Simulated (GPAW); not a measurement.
# free-standing triangular Fe monolayer, spacing 2.52 A: which magnetic order is lowest

Aim: find out whether free-standing triangular Fe monolayer, spacing 2.52 A carries moments, and which collinear order costs least.

Method: PBE; plane waves with GPAW's PAW setups, scalar-relativistic, in GPAW 26.7.0.

### Step 1. The structure

The cell holds 1 atom: 1 Fe. Its edges and angles: a = 2.520 Å, b = 2.520 Å, c = 14.000 Å, α = 90.0°, β = 90.0°, γ = 120.0°. model lattice. Vacuum lies along c.

Structure file:

```cif
data_structure
_symmetry_space_group_name_H-M 'P 1'
_symmetry_Int_Tables_number 1
_cell_length_a 2.5200
_cell_length_b 2.5200
_cell_length_c 14.0000
_cell_angle_alpha 90.000
_cell_angle_beta 90.000
_cell_angle_gamma 120.000
_cell_volume 76.99
loop_
_atom_site_label
_atom_site_type_symbol
_atom_site_fract_x
_atom_site_fract_y
_atom_site_fract_z
_atom_site_occupancy
Fe1 Fe 0.00000 0.00000 0.50000 1
```

### Step 2. Run 1 (ferro +)

Parallel moments need no larger cell; this start tests for a ferromagnetic state only.

Contents of order1.py:

```python
import json
import numpy as np
from ase import Atoms
from ase.parallel import paropen, parprint
from gpaw import GPAW

atoms = Atoms(['Fe'],
    cell=[[2.52, 0.0, 0.0],
         [-1.26, 2.182384, 0.0],
         [0.0, 0.0, 14.0]],
    scaled_positions=[[0.0, 0.0, 0.5]],
    pbc=True,
    magmoms=[2.8])
atoms.calc = GPAW(mode={'name': 'pw', 'ecut': 440.0},
    xc='PBE',
    kpts={'size': (12, 12, 1), 'gamma': True},
    occupations={'name': 'fermi-dirac', 'width': 0.05},
    convergence={'density': 1e-05, 'energy': 1e-05},
    maxiter=200,
    symmetry={'tolerance': 1e-4},
    txt='order1.txt')
e = atoms.get_potential_energy(force_consistent=True)
res = {'free_energy': e, 'energy_sigma0': atoms.get_potential_energy(), 'fermi_energy': atoms.calc.get_fermi_level()}
res['moments'] = atoms.get_magnetic_moments().tolist()
res['total'] = atoms.get_magnetic_moment()
parprint('site moments (muB):', np.round(res['moments'], 3))
parprint(f"total moment: {res['total']:.3f} muB")
parprint(f'free energy: {e:.6f} eV')
atoms.calc.write('order1.gpw')
with paropen('results.json', 'w') as f:
    json.dump(res, f)
```

Run with:

```console
$ OMP_NUM_THREADS=1 python3 order1.py > order1.log
```

Numbers of over 12 decimals in the logs are rounded to 6 here.

The program printed:

```text
site moments (muB): [2.75]
total moment: 2.851 muB
free energy: -7.406719 eV

--- order1.txt ---
Input parameters:
  mode=PW(ecut=440.0),
  convergence={'density': 1e-05, 'energy': 1e-05},
  kpts=MonkhorstPack(size=(12, 12, 1), gamma=True),
  maxiter=200,
  occupations=Occupations(name='fermi-dirac', width=0.05),
  symmetry=Symmetry(tolerance=0.0001),
  xc=XC(name='PBE')

Diagonalizing LCAO Hamiltonian
Converting LCAO to pw mode

       Fe

Atoms  # Å, Bohr magnetons
|   | symbol |        x |        y |        z |    initial magnetic moments |
|---|--------|----------|----------|----------|-----------------------------|
| 0 |     Fe | 0.000000 | 0.000000 | 7.000000 | ( 0.0000,  0.0000,  2.8000) |

Unit cell  # Å
| periodic |         x |        y |         z |   lengths |     angles |
|----------|-----------|----------|-----------|-----------|------------|
|      yes |  2.520000 | 0.000000 |  0.000000 |  2.520000 |  90.000000 |
|      yes | -1.260000 | 2.182384 |  0.000000 |  2.520000 |  90.000000 |
|      yes |  0.000000 | 0.000000 | 14.000000 | 14.000000 | 120.000000 |

Number of symmetries: 24

BZ-sampling:
  Number of BZ points: 144
  Number of IBZ points: 19

  Monkhorst-Pack size: [12, 12, 1]
  Monkhorst-Pack shift: [0.041667, 0.041667, 0.0]

K-points  # in reciprocal-cell coordinates
|     |                                coordinates |     weight |
|-----|--------------------------------------------|------------|
|   0 | ( -0.00000000,  -0.00000000,   0.00000000) | 0.00694444 |
|   1 | (  0.08333333,  -0.00000000,   0.00000000) | 0.04166667 |
|   2 | (  0.16666667,  -0.08333333,   0.00000000) | 0.04166667 |
|   3 | (  0.16666667,  -0.00000000,   0.00000000) | 0.04166667 |
|   4 | (  0.25000000,  -0.08333333,   0.00000000) | 0.08333333 |
|   5 | (  0.25000000,  -0.00000000,   0.00000000) | 0.04166667 |
|   6 | (  0.33333333,  -0.16666667,   0.00000000) | 0.04166667 |
|   7 | (  0.33333333,  -0.08333333,   0.00000000) | 0.08333333 |
|   8 | (  0.33333333,  -0.00000000,   0.00000000) | 0.04166667 |
|   9 | (  0.33333333,   0.33333333,   0.00000000) | 0.01388889 |
| ... |                                            |            |
|  18 | (  0.50000000,   0.50000000,   0.00000000) | 0.02083333 |

Plane wave coefficients: 1661
Cutoff: 440.000000 eV

Spin-components: 2 (collinear spins)
Bands:           9
Projectors:      6
Spin-degeneracy: 1
Datatype:        complex128

Parallelization:
  kpt:    1
  domain: 1
  band:   1

Density:
  Valence electrons: 8.0
  Components: 2
  Grid points: [14 14 70]
  Charge: 0.0  # |e|

Potential:
  Grid points: [14 14 70]

species:
  Fe:
    name:    Iron
    Z:       26.0
    valence: 8
    core:    18
    charge:  0.0  # [|e|]
    compensation charges:
      type: gauss
      rc: 0.33  # [Å]
      lmax: 2
    cutoffs:
      filter: 2.06  # [Å]
      core: 2.67  # [Å]
    projectors
    | kind |    occ | energy [eV] | rcut [Å] |
    |------|--------|-------------|----------|
    |   4s |  2.000 |      -5.291 |    1.164 |
    |   4p |  0.000 |      -1.326 |    1.058 |
    |   3d |  6.000 |      -7.505 |    1.058 |
    |    s |        |      21.920 |    1.164 |
    |    p |        |      25.885 |    1.058 |
    |    d |        |      19.706 |    1.058 |

    Using partial waves for Fe as LCAO basis

Reference energy: -34619.454600  # eV

eigensolver:
  PPCG
  Converge bands: occupied
  niter=2

density mixing:
  MSR1-Mixer
  Pratt-step length: 0.05
  Maximum mixing coefficient: 0.75
  Old densities: 10
  SVD Regularization: 0.005
  Good broyden scale: 1.0
  Trust region scale: 1.0
  Backstep threshold: 4.0
  History deletion threshold: 6.0
  Fourier metric: weight=20.0, sigma=0.015

occupation numbers:
  Fermi-Dirac:
    width: 0.0500  # eV

poisson solver:
  ecut: 3520.000000  # eV

xc functional:
  name: PBE with 2 nearest neighbor stencil

convergence criteria:
- Maximum integral of absolute [dens]ity change: 1e-05 electrons / valence electron
- Maximum [total energy] change in last 3 cyles: 1e-05 eV / valence electron
- Maximum integral of absolute [eigenst]ate change: 4e-08 eV^2 / valence electron
maximum number of iterations: 200

SCF iterations
|iter     |      energy | eigst |  dens |  magmom |
|---------|-------------|-------|-------|---------|
|iter:   1|       0s |   -7.652812 | +0.28 |       |  +2.8049|
|iter:   2|       1s |   -7.562568 | -1.52 | -0.75 |  +2.8071|
|iter:   3|       1s |   -7.371028 | -1.33 | -0.80 |  +2.8246|
|iter:   4|       2s |   -7.386427 | -2.00 | -1.20 |  +2.8369|
|iter:   5|       2s |   -7.396399 | -2.67 | -1.53 |  +2.8439|
|iter:   6|       3s |   -7.401294 | -2.55 | -1.80 |  +2.8556|
|iter:   7|       3s |   -7.401404 | -3.71 | -2.44 |  +2.8519|
|iter:   8|       4s |   -7.401448 | -4.20 | -2.53 |  +2.8518|
|iter:   9|       4s |   -7.401432c| -5.11 | -3.03 |  +2.8509|
|iter:  10|       5s |   -7.401433c| -5.91 | -3.53 |  +2.8507|
|iter:  11|       5s |   -7.401432c| -6.56 | -4.08 |  +2.8506|
|iter:  12|       5s |   -7.401432c| -7.27 | -4.60 |  +2.8506|
|iter:  13|       6s |   -7.401432c| -7.73c| -5.22c|  +2.8506|

Converged in 13 steps
Energy contributions relative to reference atoms: (reference = -34619.454600)

Energy contributions:
  Kinetic:           8.442341
  Coulomb:          -7.099704
  Zero:              0.122152
  External:          0.000000
  Xc:               -8.860934
  Entropy:          -0.010574
  Spinorbit:         0.000000
  ----------------------------
  Free energy:      -7.406719
  Extrapolated:     -7.401432

dipole moment: (-3.066377, -5.311122, -0.000069)  # |e|*Ang

Total magnetic moment: (0.000000, 0.000000, 2.850598)

Local magnetic moments
|        x |        y |        z |
|----------|----------|----------|
| 0.000000 | 0.000000 | 2.750128 |  # Fe   0

Fermi level: -2.260
Eigenvalues  # (at kpt = [-0.000, -0.000, 0.000])
| band index |      eig [eV] | occ [0-1] |      eig [eV] | occ [0-1] |
|------------|---------------|-----------|---------------|-----------|
|          0 |        -8.201 |     1.000 |        -7.596 |     1.000 |
|          1 |        -5.198 |     1.000 |        -2.523 |     0.995 |
|          2 |        -4.419 |     1.000 |        -1.939 |     0.002 |
|          3 |        -4.419 |     1.000 |        -1.938 |     0.002 |
|          4 |        -3.408 |     1.000 |        -1.938 |     0.002 |
|          5 |        -3.408 |     1.000 |        -0.547 |     0.000 |
|          6 |        -2.227 |     0.339 |        -0.547 |     0.000 |
|          7 |         1.837 |     0.000 |         1.883 |     0.000 |
|          8 |         2.870 |     0.000 |         2.784 |     0.000 |

No gap
No difference between direct/indirect transitions
```

Elapsed: 7.8 s, on 1 MPI rank of Intel Xeon 6975P-C (Granite Rapids), shared host; peak memory 0.16 GiB.

This step gave:

| Item | Value |
| --- | --- |
| magnetization | 2.851 μB |
| final state | ferromagnetic |
| largest moment | 2.750 μB |

After 13 cycles the largest moment stands at 2.75 μB.

### Step 3. Start 2: antiferro q=(0,1/2,0) +-

Reversing part of the moments tests the sign of the couplings between them.

This order needs a doubled cell of 2 atoms. Its mesh is chosen so that both cells sample the same points.

order2.py is the script of step 2 with these lines changed:

```diff
@@ -6,12 +6,13 @@
 
-atoms = Atoms(['Fe'],
+atoms = Atoms(['Fe', 'Fe'],
     cell=[[2.52, 0.0, 0.0],
-         [-1.26, 2.182384, 0.0],
+         [-2.52, 4.364768, 0.0],
          [0.0, 0.0, 14.0]],
-    scaled_positions=[[0.0, 0.0, 0.5]],
+    scaled_positions=[[0.0, 0.0, 0.5],
+         [0.0, 0.5, 0.5]],
     pbc=True,
-    magmoms=[2.8])
+    magmoms=[2.8, -2.8])
 atoms.calc = GPAW(mode={'name': 'pw', 'ecut': 440.0},
     xc='PBE',
-    kpts={'size': (12, 12, 1), 'gamma': True},
+    kpts={'size': (12, 6, 1), 'gamma': True},
     occupations={'name': 'fermi-dirac', 'width': 0.05},
@@ -20,3 +21,3 @@
     symmetry={'tolerance': 1e-4},
-    txt='order1.txt')
+    txt='order2.txt')
 e = atoms.get_potential_energy(force_consistent=True)
@@ -28,3 +29,3 @@
 parprint(f'free energy: {e:.6f} eV')
-atoms.calc.write('order1.gpw')
+atoms.calc.write('order2.gpw')
 with paropen('results.json', 'w') as f:
```

Run with:

```console
$ OMP_NUM_THREADS=1 python3 order2.py > order2.log
```

The program printed:

```text
site moments (muB): [ 2.646 -2.646]
total moment: 0.000 muB
free energy: -14.496299 eV

--- order2.txt ---
Input parameters:
  mode=PW(ecut=440.0),
  convergence={'density': 1e-05, 'energy': 1e-05},
  kpts=MonkhorstPack(size=(12, 6, 1), gamma=True),
  maxiter=200,
  occupations=Occupations(name='fermi-dirac', width=0.05),
  symmetry=Symmetry(tolerance=0.0001),
  xc=XC(name='PBE')

Diagonalizing LCAO Hamiltonian
Converting LCAO to pw mode

         Fe
          Fe

Atoms  # Å, Bohr magnetons
|   | symbol |         x |        y |        z |    initial magnetic moments |
|---|--------|-----------|----------|----------|-----------------------------|
| 0 |     Fe |  0.000000 | 0.000000 | 7.000000 | ( 0.0000,  0.0000,  2.8000) |
| 1 |     Fe | -1.260000 | 2.182384 | 7.000000 | ( 0.0000,  0.0000, -2.8000) |

Unit cell  # Å
| periodic |         x |        y |         z |   lengths |     angles |
|----------|-----------|----------|-----------|-----------|------------|
|      yes |  2.520000 | 0.000000 |  0.000000 |  2.520000 |  90.000000 |
|      yes | -2.520000 | 4.364768 |  0.000000 |  5.040000 |  90.000000 |
|      yes |  0.000000 | 0.000000 | 14.000000 | 14.000000 | 120.000000 |

Number of symmetries: 4

BZ-sampling:
  Number of BZ points: 72
  Number of IBZ points: 38

  Monkhorst-Pack size: [12, 6, 1]
  Monkhorst-Pack shift: [0.041667, 0.083333, 0.0]

Plane wave coefficients: 3257
Cutoff: 440.000000 eV

Spin-components: 2 (collinear spins)
Bands:           14
Projectors:      12
Spin-degeneracy: 1
Datatype:        complex128

Parallelization:
  kpt:    1
  domain: 1
  band:   1

Density:
  Valence electrons: 16.0
  Components: 2
  Grid points: [14 25 70]
  Charge: 0.0  # |e|

Potential:
  Grid points: [14 25 70]

[... setups left out ...]
Reference energy: -69238.909200  # eV

eigensolver:
  PPCG
  Converge bands: occupied
  niter=2

density mixing:
  MSR1-Mixer
  Pratt-step length: 0.05
  Maximum mixing coefficient: 0.75
  Old densities: 10
  SVD Regularization: 0.005
  Good broyden scale: 1.0
  Trust region scale: 1.0
  Backstep threshold: 4.0
  History deletion threshold: 6.0
  Fourier metric: weight=20.0, sigma=0.015

occupation numbers:
  Fermi-Dirac:
    width: 0.0500  # eV

poisson solver:
  ecut: 3520.000000  # eV

xc functional:
  name: PBE with 2 nearest neighbor stencil

convergence criteria:
- Maximum integral of absolute [dens]ity change: 1e-05 electrons / valence electron
- Maximum [total energy] change in last 3 cyles: 1e-05 eV / valence electron
- Maximum integral of absolute [eigenst]ate change: 4e-08 eV^2 / valence electron
maximum number of iterations: 200

SCF iterations
|iter     |      energy | eigst |  dens |  magmom |
|---------|-------------|-------|-------|---------|
|iter:   1|       0s |  -14.923792 | +0.26 |       |  +0.0000|
|iter:   2|       2s |  -14.779457 | -1.51 | -0.75 |  +0.0000|
|iter:   3|       4s |  -14.403787 | -1.16 | -0.80 |  +0.0001|
|iter:   4|       7s |  -14.448773 | -1.75 | -1.23 |  -0.0013|
|iter:   5|       9s |  -14.492545 | -2.34 | -1.62 |  +0.0123|
|iter:   6|      11s |  -14.472030 | -2.56 | -1.35 |  -0.0042|
|iter:   7|      13s |  -14.478637 | -2.93 | -1.72 |  +0.0002|
|iter:   8|      16s |  -14.479459 | -3.89 | -2.32 |  +0.0001|
|iter:   9|      18s |  -14.479895 | -4.49 | -2.66 |  +0.0001|
|iter:  10|      20s |  -14.480049 | -4.65 | -2.93 |  -0.0000|
|iter:  11|      22s |  -14.480045c| -5.72 | -3.27 |  +0.0001|
|iter:  12|      25s |  -14.480040c| -6.20 | -3.65 |  +0.0000|
|iter:  13|      27s |  -14.480035c| -6.84 | -4.04 |  +0.0000|
|iter:  14|      29s |  -14.480030c| -7.54c| -4.42 |  +0.0000|
|iter:  15|      31s |  -14.480029c| -7.67c| -4.64 |  +0.0000|
|iter:  16|      32s |  -14.480029c| -7.89c| -4.99 |  -0.0000|
|iter:  17|      33s |  -14.480029c| -8.46c| -5.52c|  +0.0000|

Converged in 17 steps
Energy contributions relative to reference atoms: (reference = -69238.909200)

Energy contributions:
  Kinetic:          11.216872
  Coulomb:          -9.512872
  Zero:              0.257735
  External:          0.000000
  Xc:              -16.425493
  Entropy:          -0.032542
  Spinorbit:         0.000000
  ----------------------------
  Free energy:     -14.496299
  Extrapolated:    -14.480029

dipole moment: (-6.163521, -10.675575, -0.000138)  # |e|*Ang

Total magnetic moment: (0.000000, 0.000000, 0.000000)

Local magnetic moments
|        x |        y |         z |
|----------|----------|-----------|
| 0.000000 | 0.000000 |  2.645514 |  # Fe   0
| 0.000000 | 0.000000 | -2.645512 |  # Fe   1

Fermi level: -2.226
Eigenvalues  # (at kpt = [-0.000, 0.000, 0.000])
| band index |      eig [eV] | occ [0-1] |      eig [eV] | occ [0-1] |
|------------|---------------|-----------|---------------|-----------|
|          0 |        -8.011 |     1.000 |        -8.011 |     1.000 |
|          1 |        -5.967 |     1.000 |        -5.967 |     1.000 |
|          2 |        -5.334 |     1.000 |        -5.334 |     1.000 |
|          3 |        -5.151 |     1.000 |        -5.151 |     1.000 |
|          4 |        -4.034 |     1.000 |        -4.034 |     1.000 |
|          5 |        -3.654 |     1.000 |        -3.654 |     1.000 |
|          6 |        -3.062 |     1.000 |        -3.062 |     1.000 |
|          7 |        -2.135 |     0.141 |        -2.135 |     0.141 |
|          8 |        -1.866 |     0.001 |        -1.866 |     0.001 |
|          9 |        -1.818 |     0.000 |        -1.818 |     0.000 |
|         10 |        -1.221 |     0.000 |        -1.221 |     0.000 |
|         11 |        -0.784 |     0.000 |        -0.784 |     0.000 |
|         12 |        -0.305 |     0.000 |        -0.305 |     0.000 |
|         13 |         1.857 |     0.000 |         1.857 |     0.000 |

No gap
No difference between direct/indirect transitions
```

It took 39 s on 1 MPI rank; peak memory 0.26 GiB.

This step gave:

```
magnetization  : 0 μB
final state    : antiferromagnetic
largest moment : 2.646 μB
```

It lies 159 meV a seeded atom over the first start, and its largest moment is 2.65 μB against 2.75 μB.

### Step 4. Run 3 (no spin polarisation)

A run without seeds gives the energy of the state without moments.

Contents of nospin.py:

```python
import json
import numpy as np
from ase import Atoms
from ase.parallel import paropen, parprint
from gpaw import GPAW

atoms = Atoms(['Fe'],
    cell=[[2.52, 0.0, 0.0],
         [-1.26, 2.182384, 0.0],
         [0.0, 0.0, 14.0]],
    scaled_positions=[[0.0, 0.0, 0.5]],
    pbc=True)
atoms.calc = GPAW(mode={'name': 'pw', 'ecut': 440.0},
    xc='PBE',
    kpts={'size': (12, 12, 1), 'gamma': True},
    occupations={'name': 'fermi-dirac', 'width': 0.05},
    convergence={'density': 1e-05, 'energy': 1e-05},
    maxiter=200,
    symmetry={'tolerance': 1e-4},
    txt='nospin.txt')
e = atoms.get_potential_energy(force_consistent=True)
res = {'free_energy': e, 'energy_sigma0': atoms.get_potential_energy(), 'fermi_energy': atoms.calc.get_fermi_level()}
parprint(f'free energy: {e:.6f} eV')
atoms.calc.write('nospin.gpw')
with paropen('results.json', 'w') as f:
    json.dump(res, f)
```

Run with:

```console
$ OMP_NUM_THREADS=1 python3 nospin.py > nospin.log
```

The program printed:

```text
free energy: -6.496848 eV

--- nospin.txt ---
Input parameters:
  mode=PW(ecut=440.0),
  convergence={'density': 1e-05, 'energy': 1e-05},
  kpts=MonkhorstPack(size=(12, 12, 1), gamma=True),
  maxiter=200,
  occupations=Occupations(name='fermi-dirac', width=0.05),
  symmetry=Symmetry(tolerance=0.0001),
  xc=XC(name='PBE')

Diagonalizing LCAO Hamiltonian
Converting LCAO to pw mode

       Fe

Atoms  # Å, Bohr magnetons
[...]
|------------|---------------|-----------|
|          0 |        -8.109 |     2.000 |
|          1 |        -4.219 |     2.000 |
|          2 |        -3.836 |     2.000 |
|          3 |        -3.836 |     2.000 |
|          4 |        -2.500 |     0.000 |
|          5 |        -2.500 |     0.000 |
|          6 |        -2.140 |     0.000 |
|          7 |         1.885 |     0.000 |
|          8 |         2.874 |     0.000 |

No gap
No difference between direct/indirect transitions


[key lines of the parts left out:]
Free energy:      -6.496848
Converged in 12 steps
dipole moment: (-3.082881, -5.339707, -0.000069)  # |e|*Ang
Fermi level: -3.030
```

Run time: 4.5 s. Hardware: 1 MPI rank; peak memory 0.15 GiB.

This step gave:

| Property | Result |
| --- | --- |
| final state | non-magnetic (no spin polarisation) |

It lies 910 meV a seeded atom over the first start.

(Continued in part 2 of 2.)

[Logs and program files are shortened in this print: banners, set-up blocks, solver, clock and traceback lines can be left out without a mark of their own.]

[Logs are printed without paths, hosts, clocks, repeated set-up lines and the standing remarks that a program may print on its own settings, such as how far it seeks lower states.]

[Hosts, paths, dates, database ids (printed as entryN), source tags and the programs' standing remarks are cut or masked in the printed files.]

[Where a cell is said to come from a database of computed structures, the database is the Materials Project.]
